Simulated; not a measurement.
Computed with an electronic-structure code, DFT PBE, scalar-relativistic, plane waves, PAW. All cells share a 420 eV cutoff and Γ-centred k meshes spaced at most about 0.3 Å⁻¹ (about 0.25 or finer for metals, 2π included). No spin polarisation.

These are static total energies at zero pressure.

Question: Which of these relaxed structures of Cd₃SO₂ is the lowest in energy?
A.

```
Cd S O
1.0
     3.79426    0.00000    0.00000
    -1.89713    3.28593    0.00000
     0.00000    0.00000    9.43193
Cd S O
3 1 2
Direct
  0.66667 0.33333 0.88325
  0.00000 0.00000 0.27905
  0.33333 0.66667 0.58244
  0.00000 0.00000 0.00826
  0.66667 0.33333 0.64973
  0.33333 0.66667 0.34727
```

B.

```
Cd S O
1.0
     5.90931    0.00000    0.00000
     0.00000    3.47111    0.00000
    -2.89974    0.00000    5.21440
Cd S O
3 1 2
Direct
  0.33718 0.50000 0.87909
  0.12253 0.00000 0.28454
  0.71344 0.00000 0.59042
  0.78556 0.50000 0.27866
  0.42548 0.50000 0.55560
  0.11581 0.00000 0.91167
```

C.

```
Cd S O
1.0
    -1.90687    5.74465    2.66318
     1.90687   -5.74465    2.66318
     1.90687    5.74465   -2.66318
Cd S O
3 1 2
Direct
  0.46070 0.27700 0.18370
  0.09330 0.27700 0.81630
  0.69151 0.19151 0.50000
  0.00578 0.00578 0.00000
  0.67113 0.99935 0.67178
  0.32758 0.99935 0.32822
```

D.

```
Cd S O
1.0
    -1.75759    2.54917    5.31670
     1.75759   -2.54917    5.31670
     1.75759    2.54917   -5.31670
Cd S O
3 1 2
Direct
  0.80972 0.30972 0.50000
  0.50000 0.00000 0.50000
  0.19028 0.69028 0.50000
  0.00000 0.00000 0.00000
  0.66775 0.66775 0.00000
  0.33225 0.33225 0.00000
```

Answer: C. The next of these, A, lies 44 meV/atom higher. Forms: C Imm2; A P3m1; B Pm; D Immm. Counting O or S atoms around Cd (for each partner element, those within 1.25 times its shortest distance or 1.15 times the sum of covalent radii, where it is the nearest in units of that sum or under 1.3; a plus sign parts groups by distance over the sum of covalent radii; a slash parts the counts of unlike sites): C has Cd 4; A has Cd 4; B has Cd 4/5; D has Cd 2+4/6. All come from invented guesses. The lowest form computed isn't among them: it has S and O ordered on wurtzite sites, space group Cmc2_1 (No. 36), 19.4 Å³/atom and lies 22 meV/atom below the best shown.

The k mesh leaves some 4 meV/atom of noise in the energy of each metallic cell. Cells relaxed within their symmetry can be saddle points. Some types were kept out of the candidates beforehand, so the set may lack a known form.
